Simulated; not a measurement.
CrB-type SrPb

**The experiment.** The Crystallography Open Database holds a cell as deposited of orthorhombic SrPb (space group Cmcm), temperature not stated (1967): axes, shortest first, 4.648, 5.018, 12.230 Å, 35.66 Å³/atom.

Computed with an electronic-structure code (plane waves, PAW, 420 eV cutoff): PBE, scalar-relativistic, no spin polarisation, Γ-centred 8×8×8 mesh, 0.05 eV Gaussian smearing; PAW files: the program's generated set soft_2.

```xyz
4
Lattice="2.5614 -6.2014 0.0000 2.5614 6.2014 0.0000 0.0000 0.0000 4.7114" Properties=species:S:1:pos:R:3 pbc="T T T"
Sr    2.5614   -4.5471    1.1778
Sr    2.5614    4.5471    3.5335
Pb    2.5614   -1.0492    1.1778
Pb    2.5614    1.0492    3.5335
```

The start was a prototype's sites filled with these elements; the Crystallography Open Database holds the compound in this structure.

The geometry was relaxed with PBE and stays fixed; the gap of the first row includes a band path, the others are on their meshes. A negative pressure means that the level wants a smaller cell.

| level | k-mesh | gap (eV) | P (GPa) | rough cost (core-min) |
| --- | --- | --- | --- | --- |
| PBE | 8×8×8 | metal | 0.0 | – |
| LDA | 8×8×8 | metal | -2.9 | 0.26 |
| PBEsol | 8×8×8 | metal | -1.6 | 0.26 |

**Question.** Give the gap and the pressure for r²SCAN (8×8×8, 500 eV).

**Answer.** Gap zero (metallic), pressure -0.8 GPa; cost about 60 core-seconds.

**Question.** And under PBE with spin–orbit coupling (8×8×8): gap, pressure?

**Answer.** Gap zero (metallic), pressure -0.2 GPa; cost roughly 3 core-minutes.

**Why the levels differ.**

To first order a pressure P at this geometry moves the equilibrium volume by ΔV/V ≈ P/B0, with B0 = 28 GPa from PBE's equation of state: PBE with spin–orbit coupling −0.17/27.6 = −0.6 %, about 37.2 Å³/atom; r²SCAN −0.79/27.6 = −2.8 %, about 36.4 Å³/atom; PBEsol −1.62/27.6 = −5.9 %, about 35.2 Å³/atom; LDA −2.91/27.6 = −10.5 %, about 33.5 Å³/atom (from 37.42). These are estimates, not relaxations, and those over 6 % overshoot where the cell shrinks, since it stiffens.

The database's cell has 35.66 Å³/atom; among these estimates PBEsol comes closest.

The pressures rise from LDA over PBEsol to PBE. The gradient terms favour an uneven density and so weaken the binding; PBEsol's are smaller than PBE's, and LDA has none.

**Against experiment.** PBE gives 4.711, 5.123, 12.403 Å and 37.42 Å³/atom, +4.9 % in volume (+1.6 % in length) from the database's cell. PBE usually overestimates volumes by a few per cent. The static lattice also lacks zero-point motion and thermal expansion, roughly 1.2 to 3.0 % in volume at 300 K (room temperature assumed) by Grüneisen's rule, γ·3k_BT/(B0·V0) with γ of 1 to 2.5, so its own overestimate is larger than the figure. Spin–orbit coupling, left out, also moves the volume of such heavy elements' compounds.

Pressures are a third of the stress tensor's trace; costs are rough, on shared cores (Intel(R) Xeon(R) 6975P-C (Granite Rapids)).
